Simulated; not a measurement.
**rocksalt-structured NiBi**

Computed with an electronic-structure code (plane waves, PAW, 420 eV cutoff): PBE, scalar-relativistic, collinear spin, 12×12×12 k-mesh, Gaussian smearing of 0.05 eV. The datasets are the program's generated set soft_2.

```
Ni Bi
1.0
     0.00000    2.73201    2.73201
     2.73201    0.00000    2.73201
     2.73201    2.73201    0.00000
Ni Bi
1 1
Direct
  0.50000 0.50000 0.50000
  0.00000 0.00000 0.00000
```

This is a trial structure made by placing the elements on a prototype's sites, so it needn't be the stable form.

Magnetic state: non-magnetic, site spin moments none.

The geometry was relaxed with PBE and stays fixed; the gap of the first row includes a band path, the others are on their meshes. A negative pressure means that the level wants a smaller cell.

```tsv
level	k-mesh	gap (eV)	P (GPa)	rough cost (core-min)
PBE	12×12×12	metal	0.0	–
PBEsol	12×12×12	metal	-4.7	–
PBE with spin–orbit coupling, moments started along [001]	12×12×12	metal	0.2	2.5
```

What do the gap and the pressure become under r²SCAN (12×12×12, 500 eV)?

Gap zero (metallic), pressure -2.7 GPa; cost of the order of 80 core-seconds.

And under LDA (12×12×12): gap, pressure?

Gap zero (metallic), pressure -7.6 GPa.

**Why the levels differ.**

To first order a pressure P at this geometry moves the equilibrium volume by ΔV/V ≈ P/B0, with B0 = 83 GPa from PBE's equation of state: r²SCAN −2.71/83.3 = −3.2 %, about 19.7 Å³/atom; PBEsol −4.74/83.3 = −5.7 %, about 19.2 Å³/atom; LDA −7.58/83.3 = −9.1 %, about 18.5 Å³/atom (from 20.39). These are estimates, not relaxations, and those over 6 % overshoot where the cell shrinks, since it stiffens.

The pressures rise from LDA over PBEsol to PBE. The gradient terms favour an uneven density and so weaken the binding; PBEsol's are smaller than PBE's, and LDA has none.

Pressures are a third of the stress tensor's trace; costs are rough, on shared cores (Arm Neoverse V2).
